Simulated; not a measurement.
Structure optimisation: hafnium, beta-Sn type

Level of theory: DFT, LDA (PW92), plane waves (420 eV) with PAW, scalar-relativistic. (PAW data from PBE, frozen cores regenerated.)

k-point mesh 12×12×8, Fermi-Dirac smearing 0.1 eV, no spin polarisation. Cell and atoms relax.

Starting structure:

```yaml
crystal:
  lattice:
    - [-2.7814895756, 2.7814895756, 1.5186933083]
    - [2.7814895756, -2.7814895756, 1.5186933083]
    - [2.7814895756, 2.7814895756, -1.5186933083]
  atoms:
    - { symbol: Hf, position: [0.0, 0.0, 0.0] }
    - { symbol: Hf, position: [0.75, 0.25, 0.5] }
hamiltonian:
  xc: lda
  pseudopotentials:
    kind: paw
    paw:
      Hf: "pseudopotentials/Hf.paw"
basis:
  ecutwfc: 420
  fft_grid_basis: typed
kpoints:
  mp_grid: { grid: [12, 12, 8], shift: [0, 0, 0] }
magnetization:
  spin_polarized: false
scf:
  occupations: { method: fermi_dirac, width: 0.1 }
relax:
  max_steps: 60
  f_tol: 0.01
  cell: {}
```

Task: What cell does the relaxation end in?

Result: P6_3/mmc with a = 3.117 Å, c = 4.952 Å (c/a = 1.589); 20.83 Å³ per atom against 23.50 at the start (-11.3 %).

The cell has left the beta-Sn structure type; it ends in P6_3/mmc.

Task: How much energy does the relaxation gain?

Result: 665.0 meV per atom.

The k-point mesh keeps fewer symmetry operations than the starting structure has, so the cell can leave it.

Time and hardware: the run behind this (2 atoms in its input) took 9.2 min of wall time on 2 threads (processor not recorded). The program was a development build.
